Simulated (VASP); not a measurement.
Runs of VASP 6.6.1 on LuAs. It takes space group Fm-3m (No. 225, cubic). The conventional cell has a = 5.679 Å, b = 5.679 Å, c = 5.679 Å, α = 90.00°, β = 90.00°, γ = 90.00°. Around Lu (site symmetry m-3m) lie 6 As at 2.84 Å. As (site symmetry m-3m) is surrounded by 6 Lu at 2.84 Å. The cell was built by a generator and needn't be a form met in nature.

```csv
level,k mesh,smearing,exchange at q = 0,grid for exact exchange (PRECFOCK),screening parameter,mesh quality,gap on the mesh (eV),pressure (GPa)
r2SCAN,6 × 6 × 6,fermi-dirac 0.2 eV,-,-,-,not flagged,none,0.3
HSE06,4 × 4 × 4,fermi-dirac 0.02 eV,truncated,Normal,0.2079 1/A,coarse,none,(a)
r2SCAN,6 × 6 × 6,fermi-dirac 0.02 eV,-,-,-,not flagged,none,0.5
PBEsol,6 × 6 × 6,fermi-dirac 0.02 eV,-,-,-,not flagged,none,-2.4
```

Alike in all rows: task single point; potentials or basis VASP PAW PBE potentials, release 64 (Lu, As); no spin polarisation; cell as given; cutoff (eV) 520.

**Question.** Fill in the values left out.

**Answer.** (a) 0.9.

Caveats: some runs use coarse meshes; the PAW data sets were made with another functional, which shifts forces and pressure a little.

A k mesh can miss the band edges, and the runs leave out spin-orbit coupling on As, Lu.

A gap of «none» marks a metal or a gap under the smearing width.

Wall time of the runs with 2 atoms in the input: PBEsol single point, 19 s; r2SCAN single point (2 runs), 33 to 43 s each; HSE06 single point, 9.1 min. They ran on one MPI rank of Intel Xeon 6975P-C (Granite Rapids). Launch command: `mpirun -np 1 vasp_std > vasp.out`. Each time covers all that its run computed. The hosts were shared with other jobs.
